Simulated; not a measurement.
# CaMn2P2 (P-3m1): equation of state, part 3 of 4

Aim: the bulk modulus of CaMn2P2 (P-3m1) from energies at several volumes around the relaxed one, with shape and atoms relaxed at each.

DFT PBE, scalar-relativistic, plane waves, PAW. Spin polarisation is switched off on purpose; where the compound carries moments, volume, stiffness and gap are then not the real material's.

### 4 Volume × 0.960

Contents of input.yaml:

```yaml
crystal:
  lattice:
    - [3.7069766342, 0.0, 0.0]
    - [-1.8534883171, 3.2103359364, 0.0]
    - [0.0, 0.0, 6.6075079778]
  atoms:
    - { symbol: Ca, position: [0.0, 0.0, 0.0] }
    - { symbol: Mn, position: [0.3333333333, 0.6666666667, 0.6205247044] }
    - { symbol: Mn, position: [0.6666666667, 0.3333333333, 0.3794752956] }
    - { symbol: P, position: [0.3333333333, 0.6666666667, 0.2904806861] }
    - { symbol: P, position: [0.6666666667, 0.3333333333, 0.7095193139] }
basis:
  ecutwfc: 420
  ecutrho_ratio: 4
kpoints:
  mp_grid: { grid: [12, 12, 6] }
hamiltonian:
  xc: pbe
scf:
  occupations: { method: gaussian, width: 0.05 }
output:
  forces: true
  stress: true
  eigenvalues: true
relax:
  f_tol: 0.01
  max_steps: 40
  cell: { stress_tol: 0.1, fix: [volume] }
```

Started as:

```bash
$ dft run input.yaml --threads 2 --pin off --max-ram 5120MiB --backend cpu --events-out ev --progress --plain --runs-dir out
```

Output:

```text
Warning: RAYON_NUM_THREADS=2 ignored (pool sized by the plan → 2); use --threads N
Engine: dft, x86_64-unknown-linux-gnu
Pseudopotentials: kind: paw
Pseudopotential: Ca, paw, valence charge 10, recommended cutoff 420 eV (normal), Ca.paw
Pseudopotential: Mn, paw, valence charge 15, recommended cutoff 420 eV (normal), Mn.paw
Pseudopotential: P, paw, valence charge 5, recommended cutoff 420 eV (normal), P.paw
Functional definition: PBE
  parameter kappa = 0.804
  parameter beta = 0.06672455060314922
  exchange = pbe_x(kappa = kappa, mu = beta*pi^2/3)
  correlation = pbe_c(beta = beta)
Crystal: 5 atoms, lattice volume = 78.634 Å³
Basis set: ecut = 420 eV, 1547 PW (Γ), exchange–correlation on 50×50×90 points (8 copies of the dense FFT grid, shifted against one another)
Bands: 30, of which v1, the nominal top of the filled ones, is band 25 counted from 1 (24 counted from 0)
Symmetry: 12 space group operations
Space group: P-3m1 (ITA 164), of the structure as read, at distance tolerance 4.3e-5 Å
k-points: 100 of 864
Non-local potential: Ca, projectors of the file, l = 0: 3, l = 1: 2, l = 2: 2
Non-local potential: Mn, projectors of the file, l = 0: 3, l = 1: 2, l = 2: 3, l = 3: 1
Non-local potential: P, projectors of the file, l = 0: 2, l = 1: 2, l = 2: 2
PAW form: soft (Blöchl's): semilocal exchange-correlation on the pseudo side does not see the compensation charge
PAW one-centre angular grid: Ca, 110 points (default); XC on 64 Gauss nodes
PAW one-centre angular grid: Mn, 590 points (default); XC on 64 Gauss nodes
PAW one-centre angular grid: P, 110 points (default); XC on 64 Gauss nodes
Initial density: superposition of atomic densities (neutral atoms: chi_scale 0, normalization atom), corrected by the library's trained network
Initial wavefunctions: pseudopotential atomic-orbital guess
Functional: x = pbe(κ = 0.804, μ = 0.2195149727645171), c = pbe(β = 0.06672455060314922)
SCF iter   1: F=—  HF=-11129.042030 eV  |F-HF|=—  |Δ(HF+E_count)|=         —  Δρ=5.89e-3  dr2=1.34e-2  ethr=1.77e-3  ⟨swp⟩=9.2  Hψ=15079  notcnv=0
preconditioner: auto → Kerker (q_TF=auto, 2.530 Å⁻¹)  [metal: Δε(μ)=0.007 eV  Ē_g=8.425 eV  σ=0.050 eV  W_gap=0.08  n_scr=22 (ndim 8)  ℏωp=23.7 eV  f_vac=0.000  D(μ)=8.13/eV (n_scr^D=110)]
SCF iter   2: F=—  HF=-11129.040662 eV  |F-HF|=—  |Δ(HF+E_count)|=   1.37e-3  Δρ=3.14e-3  dr2=4.83e-3  ethr=2.68e-5  ⟨swp⟩=2.1  Hψ=5392  notcnv=0  defer=19
SCF iter   3: F=—  HF=-11129.040196 eV  |F-HF|=—  |Δ(HF+E_count)|=   4.65e-4  Δρ=1.25e-3  dr2=2.03e-3  ethr=9.66e-6  ⟨swp⟩=2.0  Hψ=4479  notcnv=0  defer=19
SCF iter   4: F=—  HF=-11129.040079 eV  |F-HF|=—  |Δ(HF+E_count)|=   1.18e-4  Δρ=5.86e-4  dr2=6.87e-4  ethr=4.05e-6  ⟨swp⟩=1.0  Hψ=2954  notcnv=0  defer=19
SCF iter   5: F=—  HF=-11129.040009 eV  |F-HF|=—  |Δ(HF+E_count)|=   6.97e-5  Δρ=1.31e-4  dr2=4.19e-5  ethr=1.37e-6  ⟨swp⟩=1.8  Hψ=3135  notcnv=0  defer=19
SCF iter   6: F=—  HF=-11129.039995 eV  |F-HF|=—  |Δ(HF+E_count)|=   1.37e-5  Δρ=5.47e-5  dr2=2.58e-6  ethr=8.38e-8  ⟨swp⟩=2.1  Hψ=3976  notcnv=0  defer=19
SCF iter   7: F=—  HF=-11129.039995 eV  |F-HF|=—  |Δ(HF+E_count)|=   1.95e-7  Δρ=1.31e-5  dr2=1.19e-7  ethr=5.15e-9  ⟨swp⟩=2.0  Hψ=4111  notcnv=0  defer=19
SCF iter   8: F=-11129.039995 eV  HF=-11129.039995 eV  |F-HF|=1.11e-8  |Δ(HF+E_count)|=   5.19e-8  Δρ=5.81e-6  dr2=2.29e-8  ethr=2.00e-10  ⟨swp⟩=7.0  Hψ=13128  notcnv=0
SCF 1 converged in 8 iterations: F = -11129.039995 eV  dr2 = 2.29e-8
relax step   1: F+E_penalty+E_count = -11129.03999537 eV  Δ(F+E_penalty+E_count) = +0.000e0 eV  max|allowed force component| = 1.847e-1 eV/Å  Δτ_max = 0.0000 Å  P = +5.171 GPa  Ω = 78.634 Å³  fix = [volume]  reactions: volume +5.171 GPa  (8 SCF iters, dr2 threshold 1.00e-7 eV, accepted)
Initial density: handed on by an earlier stage of this run
Initial wavefunctions: those handed on with the density
iter 1 solved again at ethr=7.47e-6 eV; its pass at ethr=3.10e-3 eV (dr2=3.73e-3 eV) is discarded
SCF iter   1: F=—  HF=-11129.042444 eV  |F-HF|=—  |Δ(HF+E_count)|=         —  Δρ=1.44e-3  dr2=3.69e-3  ethr=7.47e-6  ⟨swp⟩=2.1  Hψ=16215  notcnv=0
preconditioner: auto → Kerker (q_TF=auto, 2.530 Å⁻¹)  [metal: Δε(μ)=0.006 eV  Ē_g=8.396 eV  σ=0.050 eV  W_gap=0.06  n_scr=22 (ndim 8)  ℏωp=23.7 eV  f_vac=0.000  D(μ)=8.61/eV (n_scr^D=134)]
SCF iter   2: F=—  HF=-11129.042176 eV  |F-HF|=—  |Δ(HF+E_count)|=   2.68e-4  Δρ=5.74e-4  dr2=9.01e-4  ethr=7.38e-6  ⟨swp⟩=1.0  Hψ=3001  notcnv=0
SCF iter   3: F=—  HF=-11129.042061 eV  |F-HF|=—  |Δ(HF+E_count)|=   1.15e-4  Δρ=1.48e-4  dr2=7.97e-5  ethr=1.80e-6  ⟨swp⟩=1.6  Hψ=3460  notcnv=0
SCF iter   4: F=—  HF=-11129.042047 eV  |F-HF|=—  |Δ(HF+E_count)|=   1.45e-5  Δρ=7.19e-5  dr2=3.64e-6  ethr=1.59e-7  ⟨swp⟩=2.0  Hψ=3787  notcnv=0
iter 5 did not close the SCF: its close was put off for the readings that it lacked (scf_convergence_deferred on its scf_iter line)
SCF iter   5: F=-11129.042046 eV  HF=-11129.042046 eV  |F-HF|=1.64e-7  |Δ(HF+E_count)|=   6.56e-7  Δρ=1.42e-5  dr2=2.73e-7  ethr=7.29e-9  ⟨swp⟩=2.0  Hψ=4128  notcnv=0
SCF iter   6: F=-11129.042046 eV  HF=-11129.042046 eV  |F-HF|=3.21e-8  |Δ(HF+E_count)|=   2.90e-8  Δρ=5.01e-6  dr2=5.35e-8  ethr=5.45e-10  ⟨swp⟩=4.3  Hψ=14679  notcnv=0
SCF 2 converged in 6 iterations: F = -11129.042046 eV  dr2 = 5.35e-8
relax step   2: F+E_penalty+E_count = -11129.04204592 eV  Δ(F+E_penalty+E_count) = -2.051e-3 eV  max|allowed force component| = 6.539e-2 eV/Å  Δτ_max = 0.0080 Å  P = +4.822 GPa  Ω = 78.634 Å³  energy of the carried Pulay correction = -2.099e-18 eV  fix = [volume]  reactions: volume +4.822 GPa  (6 SCF iters, dr2 threshold 5.00e-7 eV, accepted)
iter 1 solved again at ethr=2.62e-7 eV; its pass at ethr=3.10e-3 eV (dr2=1.31e-4 eV) is discarded
SCF iter   1: F=—  HF=-11129.042406 eV  |F-HF|=—  |Δ(HF+E_count)|=         —  Δρ=3.82e-4  dr2=1.45e-4  ethr=2.62e-7  ⟨swp⟩=3.0  Hψ=16029  notcnv=0
preconditioner: auto → Kerker (q_TF=auto, 2.530 Å⁻¹)  [metal: Δε(μ)=0.004 eV  Ē_g=8.388 eV  σ=0.050 eV  W_gap=0.05  n_scr=22 (ndim 8)  ℏωp=23.7 eV  f_vac=0.000  D(μ)=8.63/eV (n_scr^D=134)]
SCF iter   2: F=—  HF=-11129.042384 eV  |F-HF|=—  |Δ(HF+E_count)|=   2.22e-5  Δρ=1.70e-4  dr2=3.46e-5  ethr=2.62e-7  ⟨swp⟩=1.1  Hψ=3013  notcnv=0
SCF iter   3: F=—  HF=-11129.042378 eV  |F-HF|=—  |Δ(HF+E_count)|=   5.32e-6  Δρ=3.67e-5  dr2=2.54e-6  ethr=6.92e-8  ⟨swp⟩=2.0  Hψ=3560  notcnv=0
iter 4 did not close the SCF: its close was put off for the readings that it lacked (scf_convergence_deferred on its scf_iter line)
SCF iter   4: F=-11129.042378 eV  HF=-11129.042378 eV  |F-HF|=4.49e-8  |Δ(HF+E_count)|=   3.01e-7  Δρ=1.43e-5  dr2=1.32e-7  ethr=5.09e-9  ⟨swp⟩=2.0  Hψ=3558  notcnv=0
iter 5 did not close the SCF: its close was put off for the readings that it lacked (scf_convergence_deferred on its scf_iter line)
SCF iter   5: F=-11129.042378 eV  HF=-11129.042378 eV  |F-HF|=1.21e-8  |Δ(HF+E_count)|=   4.86e-9  Δρ=4.88e-6  dr2=2.12e-8  ethr=2.65e-10  ⟨swp⟩=2.1  Hψ=4354  notcnv=0
SCF iter   6: F=-11129.042378 eV  HF=-11129.042378 eV  |F-HF|=6.91e-11  |Δ(HF+E_count)|=  7.97e-10  Δρ=1.50e-6  dr2=1.52e-9  ethr=4.24e-11  ⟨swp⟩=3.7  Hψ=11632  notcnv=0
SCF 3 converged in 6 iterations: F = -11129.042378 eV  dr2 = 1.52e-9
relax step   3: F+E_penalty+E_count = -11129.04237807 eV  Δ(F+E_penalty+E_count) = -3.321e-4 eV  max|allowed force component| = 1.325e-2 eV/Å  Δτ_max = 0.0033 Å  P = +4.709 GPa  Ω = 78.634 Å³  energy of the carried Pulay correction = +4.198e-18 eV  fix = [volume]  reactions: volume +4.709 GPa  (6 SCF iters, dr2 threshold 2.67e-7 eV, accepted)
[... 10 lines left out ...]
relax step   4: F+E_penalty+E_count = -11129.04241208 eV  Δ(F+E_penalty+E_count) = -3.401e-5 eV  max|allowed force component| = 1.274e-4 eV/Å  Δτ_max = 0.0013 Å  P = +4.688 GPa  Ω = 78.634 Å³  fix = [volume]  reactions: volume +4.688 GPa  (6 SCF iters, dr2 threshold 1.10e-8 eV, accepted)
Initial wavefunctions: pseudopotential atomic-orbital guess (no wavefunctions were taken with the density)
iter 1 solved again at ethr=3.80e-6 eV; its pass at ethr=3.10e-3 eV (dr2=1.90e-3 eV) is discarded
SCF iter   1: F=—  HF=-11129.042421 eV  |F-HF|=—  |Δ(HF+E_count)|=         —  Δρ=3.12e-6  dr2=3.82e-9  ethr=3.80e-6  ⟨swp⟩=2.9  Hψ=21716  notcnv=0
eigensolver tolerance schedule: the retry pair's looser diagonalisation over-reported the residual by 497156.03 of it (diagonalisation noise at an unbounded share of the residual, at the tolerance the schedule requests for it); recorded, not acted on — ethr = c·dr2/N_el stays at c = 1.0e-1
preconditioner: auto → Kerker (q_TF=auto, 2.530 Å⁻¹)  [metal: Δε(μ)=0.006 eV  Ē_g=8.387 eV  σ=0.050 eV  W_gap=0.06  n_scr=22 (ndim 8)  ℏωp=23.7 eV  f_vac=0.000  D(μ)=8.63/eV (n_scr^D=134)]
SCF iter   2: F=—  HF=-11129.042414 eV  |F-HF|=—  |Δ(HF+E_count)|=   7.56e-6  Δρ=1.66e-6  dr2=7.53e-10  ethr=7.64e-12  ⟨swp⟩=4.6  Hψ=9588  notcnv=0
SCF iter   3: F=—  HF=-11129.042414 eV  |F-HF|=—  |Δ(HF+E_count)|=  8.00e-11  Δρ=1.03e-6  dr2=3.77e-10  ethr=1.51e-12  ⟨swp⟩=1.1  Hψ=3018  notcnv=0
iter 4 did not close the SCF: its close was put off for the readings that it lacked (scf_convergence_deferred on its scf_iter line)
SCF iter   4: F=-11129.042414 eV  HF=-11129.042414 eV  |F-HF|=7.28e-12  |Δ(HF+E_count)|=  2.04e-10  Δρ=2.07e-7  dr2=4.60e-11  ethr=1.00e-12  ⟨swp⟩=2.1  Hψ=4657  notcnv=0
iter 5 did not close the SCF: its close was put off for the readings that it lacked (scf_convergence_deferred on its scf_iter line)
SCF iter   5: F=-11129.042414 eV  HF=-11129.042414 eV  |F-HF|=0.00e0  |Δ(HF+E_count)|=  9.09e-12  Δρ=1.24e-7  dr2=7.63e-12  ethr=1.00e-12  ⟨swp⟩=1.0  Hψ=3000  notcnv=0
iter 6 did not close the SCF: its close was put off for the readings that it lacked (scf_convergence_deferred on its scf_iter line)
SCF iter   6: F=-11129.042414 eV  HF=-11129.042414 eV  |F-HF|=1.82e-12  |Δ(HF+E_count)|=    0.00e0  Δρ=8.63e-8  dr2=4.06e-12  ethr=1.00e-12  ⟨swp⟩=1.0  Hψ=3000  notcnv=0
iter 7 did not close the SCF: its close was put off for the readings that it lacked (scf_convergence_deferred on its scf_iter line)
SCF iter   7: F=-11129.042414 eV  HF=-11129.042414 eV  |F-HF|=3.64e-12  |Δ(HF+E_count)|=    0.00e0  Δρ=6.25e-8  dr2=1.66e-12  ethr=1.00e-12  ⟨swp⟩=1.0  Hψ=3000  notcnv=0
SCF iter   8: F=-11129.042414 eV  HF=-11129.042414 eV  |F-HF|=3.64e-12  |Δ(HF+E_count)|=  1.82e-12  Δρ=3.88e-8  dr2=7.62e-13  ethr=1.00e-12  ⟨swp⟩=2.8  Hψ=8396  notcnv=0
SCF 5 converged in 8 iterations: F = -11129.042414 eV  dr2 = 7.62e-13
relax step   5: F+E_penalty+E_count = -11129.04241387 eV  Δ(F+E_penalty+E_count) = -1.791e-6 eV  max|allowed force component| = 1.265e-4 eV/Å  Δτ_max = 0.0000 Å  P = +4.688 GPa  Ω = 78.634 Å³  fix = [volume]  reactions: volume +4.688 GPa  stress off target by 1.50e-3 GPa on what of the cell is left free  SCF on the basis re-selected at this cell (its energy is not comparable with the rows above)  (8 SCF iters)
basis re-selected at this cell: Δ(F+E_penalty+E_count) = -1.791e-6 eV, ΔP = -0.000 GPa vs the last step (what re-selecting the basis moved, of the pressure what is left beyond the Pulay correction that the steps carried, after the strain that the cell walked since its last selection, with what the two solves' SCF thresholds leave and, on support functions, any second-order correction that the steps lacked; it is no measure of the basis error at this ecutwfc). This SCF's stress stands 1.50e-3 GPa from its target on what of the cell is left free (relax.cell.stress_tol is 1.00e-1 GPa) and its largest allowed force component is 1.27e-4 eV/Å (relax.f_tol is 1.00e-2 eV/Å): within both
SCF converged after 8 iterations
Free energy (F): -11129.042414 eV
Harris-Foulkes:  -11129.042414 eV  (|F-HF|=3.64e-12)
Internal energy: -11129.031624 eV  (E = F + TS)
E sigma→0 (E₀):  -11129.037019 eV
Entropy (-TS):   -0.010790 eV (-2.158 meV/atom)
Fermi energy:    11.930940 eV
--- Per-component energies (eV) ---
  E_band       = -596.966184
  E_kinetic    = 1049.550876
  E_local      = -6029.014240  (includes V_loc(G=0)·N_el)
  E_nonlocal   = 609.172500
  E_hartree    = 2521.180265
  E_xc         = -495.350583
  E_vxc        = -594.213356  (∫ρ·V_xc dr)
  E_paw        = -4595.288741  (= ΣΔE_a)
  E_vpaw       = -674.822436  (= ΣTr[D̂ρ^β])
  E_aug_tail   = -0.000019  (compensation charges beyond the density's cutoff)
  E_ewald      = -4189.281682
  E_smearing   = -0.010790  (= −TS)
  E_closure    = 0.000000  (closes the sum)
  Σ components = -11129.042414   (vs F -11129.042414, Δ=0.00e0)
--- Forces (eV/Å), atoms counted from 1 ---
  atom   1  Ca     0.00000000     0.00000000     0.00000000
  atom   2  Mn    -0.00000000     0.00000000    -0.00005079
  atom   3  Mn    -0.00000000    -0.00000000     0.00005079
  atom   4  P     -0.00000000     0.00000000    -0.00012651
  atom   5  P      0.00000000     0.00000000     0.00012651
  max |Σ_I F_I| component: 1.85e-17 eV/Å
--- Stress (GPa, compression-positive) ---
        4.687418      -0.000000       0.000000
       -0.000000       4.687418       0.000000
        0.000000       0.000000       4.689670
  P = ⅓ Tr σ = 4.6882 GPa (46.882 kbar)
--- Band table (eV; the first three rows and the last of 100) ---
  k-point 0: bands = ["-66.9381", "-66.9054", "-35.8276", "-35.8276", "-35.7475", "-35.7475", "-35.6268", "-35.5381", "-28.2641", "-9.3792", "-9.2661", "-9.2661", "-0.3169", "1.2276", "6.7265", "8.2354", "8.2354", "8.4037", "8.4743", "8.4743", "10.7114", "10.7114", "11.6439", "12.1352", "12.1352", "14.1832", "14.1832", "14.2859", "15.3280", "15.6969"]
  k-point 1: bands = ["-66.9381", "-66.9054", "-35.8276", "-35.8276", "-35.7475", "-35.7475", "-35.6268", "-35.5381", "-28.2641", "-9.3798", "-9.2661", "-9.2661", "-0.2573", "1.1332", "6.8170", "8.2038", "8.2038", "8.3827", "8.5053", "8.5053", "10.7470", "10.7470", "11.6571", "12.0951", "12.0951", "13.8712", "14.1644", "14.1644", "15.4666", "15.4666"]
  k-point 2: bands = ["-66.9381", "-66.9054", "-35.8276", "-35.8276", "-35.7475", "-35.7475", "-35.6268", "-35.5382", "-28.2641", "-9.3811", "-9.2661", "-9.2661", "-0.1100", "0.9190", "7.0093", "8.1550", "8.1550", "8.3261", "8.5534", "8.5534", "10.8227", "10.8227", "11.7019", "12.0137", "12.0137", "13.3440", "14.1157", "14.1157", "15.2576", "15.2576"]
  k-point 99: bands = ["-66.9216", "-66.9216", "-35.8479", "-35.8104", "-35.8104", "-35.7378", "-35.5650", "-35.5650", "-28.2395", "-9.4313", "-9.4313", "-9.3084", "1.5869", "1.5869", "7.2060", "7.2060", "7.7780", "7.8780", "8.9471", "8.9471", "10.0274", "10.2908", "11.0995", "11.0995", "11.2693", "12.0609", "12.0609", "13.2208", "13.2208", "14.0861"]
--- Relaxed structure (4 steps of the walk, 4 accepted, 1 SCFs on fresh bases) ---
  F+E_penalty+E_count = -11129.04241387 eV   max|allowed force component| = 1.265e-4 eV/Å   (the final SCF, on the basis selected at the relaxed cell)
  cell:  # Å, volume = 78.6336 Å³
    - [3.710074240770986, -9.998670182702499e-34, -2.2907757724416847e-19]
    - [-1.855037120385493, 3.2130185424339373, 1.145387886220835e-19]
    - [-4.083197895621426e-19, -1.4851791527049464e-33, 6.596479133264683]
  atoms:
    - { symbol: Ca, position: [9.691418993797452e-35, -9.998589880343177e-37, -9.71586640963584e-36] }
    - { symbol: Mn, position: [0.33333333333333337, 0.6666666666666667, 0.6208912555223082] }
    - { symbol: Mn, position: [0.6666666666666665, 0.33333333333333337, 0.3791087444776918] }
    - { symbol: P, position: [0.33333333333333337, 0.6666666666666667, 0.2886036469372379] }
    - { symbol: P, position: [0.6666666666666665, 0.33333333333333337, 0.7113963530627618] }
```

Wall time 43 s (2 threads of AMD EPYC 7R43 (Zen 3), shared host); peak memory 0.58 GiB.

Relaxation path:

```
step  energy from step 1 (meV/atom)  largest force component (eV/Å)  pressure (GPa)  volume (Å³/atom)
   1                            0.0                           0.185            5.17            15.727
   2                           -0.4                           0.065            4.82            15.727
   3                           -0.5                           0.013            4.71            15.727
   4                           -0.5                           0.000            4.69            15.727
   5                           -0.5                           0.000            4.69            15.727
```

Step 1 is the start. Step 5 repeats the geometry before it on a plane-wave basis chosen anew for the final cell, which leaves the energy as it was. The run keeps the 12 symmetry operations that it found, so it can't reach a distortion that breaks them.

Read off: volume 15.727 Å³/atom, pressure 4.69 GPa, metallic.

(Part 3 of 4 ends here.)
